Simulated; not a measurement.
## O started in the widest void in cubic perovskite SrZrO3, 41 atoms, charge −2

All numbers come from an electronic-structure code (PAW, plane waves, no spin–orbit coupling) at the single k point (¼, ¼, ¼) without its symmetry partners. The atoms were relaxed with PBEsol in a fixed cell; other functionals are single points on those atoms unless said otherwise. The valence top and gap of the host come from its small cell on a dense mesh, with the band extrema sought between the mesh points, lined up by the mean potential, PBEsol gap 3.31 eV, HSE06 (atoms relaxed with HSE06) gap 4.90 eV. The charge correction uses an assumed dielectric constant of 30.

Relaxed structure:

```xyz
41
Lattice="8.2600 0.0000 0.0000 0.0000 8.2600 0.0000 0.0000 0.0000 8.2600" Properties=species:S:1:pos:R:3 pbc="T T T"
Sr    0.0929    8.0725    0.1658
Sr    8.1732    8.1052    3.9293
Sr    8.1928    4.4330    0.1614
Sr    0.0221    4.4130    4.0458
Sr    4.0400    0.0310    8.1408
Sr    3.9573    0.0078    4.1901
Sr    4.1762    3.9468    8.2240
Sr    4.3459    3.9983    4.3693
Zr    2.0606    2.0722    2.1285
Zr    2.0129    2.0784    6.2575
Zr    2.3279    6.1720    2.0916
Zr    2.0551    6.1857    6.2263
Zr    6.1712    2.0512    2.1240
Zr    6.2959    2.0527    6.2518
Zr    5.8947    6.2026    2.0859
Zr    6.2344    6.2243    6.2265
O     2.4053    2.2065    0.0769
O     1.8001    1.8082    4.2059
O     1.7368    6.0752    0.0166
O     1.7626    6.5067    4.2116
O     5.8865    1.8168    0.0627
O     6.4911    2.4229    4.1930
O     6.4905    6.5003    8.2587
O     6.4307    5.9424    4.1918
O     8.2418    1.7430    1.8987
O     0.0316    2.4694    6.6285
O     8.2077    6.3759    2.1160
O     0.0155    5.7259    6.2161
O     4.1159    2.2796    2.4782
O     4.1733    1.7883    6.0193
O     4.1221    6.1112    0.9052
O     4.1528    6.6026    6.1928
O     2.3467    8.2583    1.9354
O     1.8464    0.0295    6.5374
O     1.8210    4.1307    2.2415
O     2.4993    4.1340    6.0697
O     5.8966    0.0120    2.4508
O     6.6293    0.0341    5.9794
O     6.2520    4.1308    1.8185
O     5.8576    4.1393    6.4715
O     4.0832    6.0347    3.2420
```

Chemical potentials μ are those of reference phases of the elements at zero temperature by the same functional (the usual solids, diamond for C, grey Sn, and the molecules H2, N2, O2, F2, Cl2, Br2 and S8).

| functional | E(defect) − E(host) − Σ nμ + q·E_VBM (eV) | monopole (eV) | alignment (eV) | formation energy at E_F = VBM (eV) | moment (μB) | wall time, shared host |
| --- | --- | --- | --- | --- | --- | --- |
| PBEsol | 0.99 | 0.33 | -0.55 | 0.77 | 0 (no spin) | 9.4 s on NVIDIA GB200 (relaxation) |
| HSE06 (atoms relaxed with HSE06) | 3.63 | 0.33 | -0.54 | 3.42 | 0 (no spin) | 11 s on NVIDIA GB200 (relaxation) |

Q: How does the monopole term follow by hand for this cubic cell?

A: q²·α·e²/(4πε₀)/(2εL) with the Madelung constant α = 2.837 and e²/4πε₀ = 14.40 eV·Å: 4 × 2.837 × 14.40 / (2 × 30 × 8.260) = 0.33 eV.

HSE06 (atoms relaxed with HSE06) one-electron levels near the gap (the ten most localised at most), from the host's valence top, not corrected for the charge's images:

| level (eV) | spin | filling | atoms sharing it | element of the atom with most weight |
| --- | --- | --- | --- | --- |
| -0.17 | both | 2.00 | 7.8 | O |
| -0.04 | both | 2.00 | 4.8 | O |
| 0.36 | both | 2.00 | 4.7 | O |

All elements are taken at their own reference at once; growth conditions shift these energies, within the limits that competing phases set.

The ideal cubic host may itself distort, and that gain is in these energies.

One k point and a cell of this size can leave errors of several tenths of an eV in such numbers.
